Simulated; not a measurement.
**BeRu₃: from a trial structure to a relaxed crystal**

Level of theory: DFT PBE, scalar-relativistic, plane waves, PAW. Cutoff 420 eV, Γ-centred k mesh, Gaussian smearing, no spin polarisation in the final step.

BeRu₃ was placed on the BiF3 (D0_3) structure type (Fm-3m, No. 225), with Be in place of Bi, Ru in place of F, at a guessed volume.

```yaml
crystal:
  lattice:
    - [0.00000, 3.02151, 3.02151]
    - [3.02151, 0.00000, 3.02151]
    - [3.02151, 3.02151, 0.00000]
  atoms:
    - { symbol: Be, position: [0.00000, 0.00000, 0.00000] }
    - { symbol: Ru, position: [0.50000, 0.50000, 0.50000] }
    - { symbol: Ru, position: [0.25000, 0.25000, 0.25000] }
    - { symbol: Ru, position: [0.75000, 0.75000, 0.75000] }
```

Cell and atoms relax at zero pressure; the relaxation can't lower the symmetry of the start. After a coarse first stage the cell is made exact in the group found at 0.06 Å.

Formation energies are uncorrected and refer to the elements' standard structures at the same level.

Problem. Describe the relaxed structure.

Solution. It keeps Fm-3m (No. 225). The result has the BiF3 (D0_3) structure. Conventional cell: a = 5.905 Å. Around Be lie 8 Ru at 2.56 Å and 6 Ru at 2.95 Å; around Ru on Wyckoff site b (1 atom of the primitive cell) lie 8 Ru at 2.56 Å and 6 Be at 2.95 Å; Ru on Wyckoff site c (2 atoms of the primitive cell) is coordinated by 4 Be at 2.56 Å, 4 Ru at 2.56 Å and 6 Ru at 2.95 Å.

Space group Fm-3m (No. 225). a = 5.905 Å, b = 5.905 Å, c = 5.905 Å, α = 90.00°, β = 90.00°, γ = 90.00°
| atom | site | symmetry | x | y | z |
| --- | --- | --- | --- | --- | --- |
| Be | 4a | m-3m | 0.0000 | 0.0000 | 0.0000 |
| Ru | 4b | m-3m | 0.5000 | 0.0000 | 0.0000 |
| Ru | 8c | -43m | 0.2500 | 0.7500 | 0.7500 |

Problem. What are its volume, energy, density and gap?

Solution. The volume per atom is 12.87 Å³. The density is 10.07 g/cm³. The energy over the elements is 0.22 eV/atom. The gap on the 14×14×14 mesh is 0 eV (a metal).

The final run used a 14×14×14 mesh on its 4-atom cell and 0.10 eV smearing. For metals, differences of a few meV/atom aren't resolved. Symmetry constrained the relaxation, so the result can be a saddle point.

Cost: 3 runs of about 0.7 core-minutes in all, on Arm Neoverse V1 (shared hosts).